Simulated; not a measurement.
# SrCd in the CsCl-type structure

**The experiment.** The Crystallography Open Database holds a cell as deposited of cubic SrCd (space group Pm-3m), temperature not stated (1954): a = 4.003 Å, 32.07 Å³/atom.

Computed with an electronic-structure code (plane waves, PAW, 420 eV cutoff): PBEsol, scalar-relativistic, no spin polarisation, Γ-centred 8×8×8 mesh, 0.05 eV Gaussian smearing; PAW files: the program's generated set soft_2.

Space group Pm-3m (No. 221). a = 3.973 Å, b = 3.973 Å, c = 3.973 Å, α = 90.00°, β = 90.00°, γ = 90.00°
```csv
atom,site,symmetry,x,y,z
Sr,1a,m-3m,0.0000,0.0000,0.0000
Cd,1b,m-3m,0.5000,0.5000,0.5000
```

The start was a prototype's sites filled with these elements; the Crystallography Open Database holds the compound in this structure.

The cell above was scaled in volume, its shape and atoms being fixed by the lattice's symmetry. Energies are counted from the cell above.

The cell is relaxed to zero pressure at this level.

```tsv
V (Å³/atom)	ΔE (meV/atom)	P from the stress (GPa)
30.092	4.98	1.31
30.718	1.21	0.62
31.345	0.00	0.00
31.972	1.08	-0.56
32.599	4.22	-1.05
```

Problem. Do the energies and the pressures agree? Compare −ΔE/ΔV between neighbouring points (1 meV/Å³ = 0.1602 GPa) with the mean of their pressures.

Solution. 
```csv
interval (Å³/atom),−ΔE/ΔV (GPa),mean P (GPa)
30.09 to 30.72,1.0,1.0
30.72 to 31.35,0.3,0.3
31.35 to 31.97,-0.3,-0.3
31.97 to 32.60,-0.8,-0.8
```
They differ by 0.00 GPa at most.

Problem. What do the two routes give for V0, B0 and B0′?

Solution. A third-order Birch–Murnaghan fit of the energies: V0 = 31.35 Å³/atom, B0 = 29 GPa, B0′ = 4.4. A polynomial of P in ln V, with B = −dP/d ln V at P = 0: V0 = 31.35 Å³/atom, B0 = 29 GPa, B0′ = 4.3.

B0·V0 = 29.3 GPa × 31.35 Å³ = 5.73 eV/atom sets the scale: near the minimum ΔE ≈ ½ B0 V0 x², with x = V/V0 − 1, and a pressure of 0.29 GPa squeezes the volume by about 1 %. At the ends of the curve: x = −4.0 % predicts 4.6 meV/atom and the run gives 5.0; x = +4.0 % predicts 4.5 meV/atom and the run gives 4.2. Compression costs more and expansion less than the parabola says, since the crystal stiffens as it shrinks; B0′ measures that.

**Against experiment.** PBEsol gives 3.973 Å and 31.35 Å³/atom, −2.3 % in volume (−0.8 % in length) from the database's cell. PBEsol was built to cure PBE's overestimate of volumes, and the static lattice lacks thermal expansion. The database's entry may also be off. The run is a metal.

SrCd comes out as a soft metal, with a bulk modulus of 29 GPa. This fits its bonding: two electropositive metals contribute only their outer s electrons to a large cell, so the valence electron density is low. The filled Cd 4d shell probably adds little cohesion. Some charge should shift from Sr towards the more electronegative Cd, giving the bond a polar part, though nothing computed here measures it.

The softness also puts the volume discrepancy in proportion. The database's volume lies just beyond the computed point at 31.972 Å³/atom, which costs only 1.08 meV/atom and corresponds to a pressure of -0.56 GPa. On so shallow a curve, a small error in the balance between cohesion and repulsion shifts the equilibrium volume visibly, so the mismatch does not imply a wrong description of the bonding. The agreement between energies and stresses supports the equation of state within this functional, but uniform scaling tests neither resistance to shear nor stability against other Sr–Cd phases.

Timing: 5 of the runs behind this (PBEsol single point; inputs of 2 atoms) needed 1.3 to 4 s of wall time each (median 1.4 s), on 4 threads (processor not recorded). The program was a development build.
